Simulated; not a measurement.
The calculation used an electronic-structure code, DFT PBE, scalar-relativistic, plane waves, PAW. All cells share a 420 eV cutoff and Γ-centred k meshes spaced at most about 0.3 Å⁻¹ (about 0.25 or finer for metals, 2π included). No spin polarisation.

Each guess is relaxed in cell and atoms at zero pressure, on a coarse mesh first where it starts far from rest and then on a converged one. The steps can't lower the symmetry of the start, but it can rise. Energies are static (0 K, no zero-point motion).

Two unrelaxed guesses for ScTa2N3:

A.

Space group R-3m:H (No. 166). a = 5.047 Å, b = 5.047 Å, c = 10.941 Å, α = 90.00°, β = 90.00°, γ = 120.00°
```csv
atom,site,symmetry,x,y,z
Sc,3a,-3m,0.0000,0.0000,0.0000
Ta,6c,3m,0.3333,0.6667,0.2967
N,9d,.2/m,0.8333,0.1667,0.1667
```

B.

Space group P-3m1 (No. 164). a = 4.023 Å, b = 4.023 Å, c = 6.400 Å, α = 90.00°, β = 90.00°, γ = 120.00°
| atom | site | symmetry | x | y | z |
| --- | --- | --- | --- | --- | --- |
| Sc | 1a | -3m. | 0.0000 | 0.0000 | 0.0000 |
| Ta | 2d | 3m. | 0.6667 | 0.3333 | 0.7473 |
| N | 2d | 3m. | 0.6667 | 0.3333 | 0.3521 |
| N | 1b | -3m. | 0.0000 | 0.0000 | 0.5000 |

Question: Where do they end, and which end is lower?

Answer: B ends lower, by 0.85 eV/atom. A: R-3m at 13.4 Å³/atom → R-3m at 13.6 Å³/atom; B: P-3m1 at 15.0 Å³/atom → P-3m1 at 10.9 Å³/atom. Counting N atoms around Sc and Ta (those within 1.25 times the shortest such distance or 1.15 times the sum of covalent radii, 1.27 where that leaves under three), the end of A has Sc 6, Ta 3 and the end of B has Sc 6, Ta 6. End of A. Conventional cell: a = 5.661 Å, c = 8.797 Å. Sc is surrounded by 6 N at 2.20 Å, 2 Ta at 2.67 Å and 6 Ta at 3.28 Å; Ta is surrounded by 3 N at 2.03 Å, 1 Sc at 2.67 Å and 3 Sc at 3.28 Å; around N lie 2 Ta at 2.03 Å and 2 Sc at 2.20 Å. End of B. Conventional cell: a = 3.129 Å, c = 7.714 Å. Sc is surrounded by 6 N at 2.25 Å, 6 Sc at 3.13 Å and 6 Ta at 3.16 Å; Ta is surrounded by 6 N at 2.20 Å, 9 Ta at 3.10–3.13 Å and 3 Sc at 3.16 Å; around N on a site of symmetry 3m lie 3 Ta at 2.20 Å and 3 Sc at 2.25 Å; 1 more site not described.

Ends held by symmetry can be saddle points. These runs have no spin–orbit coupling, which can matter for Ta.
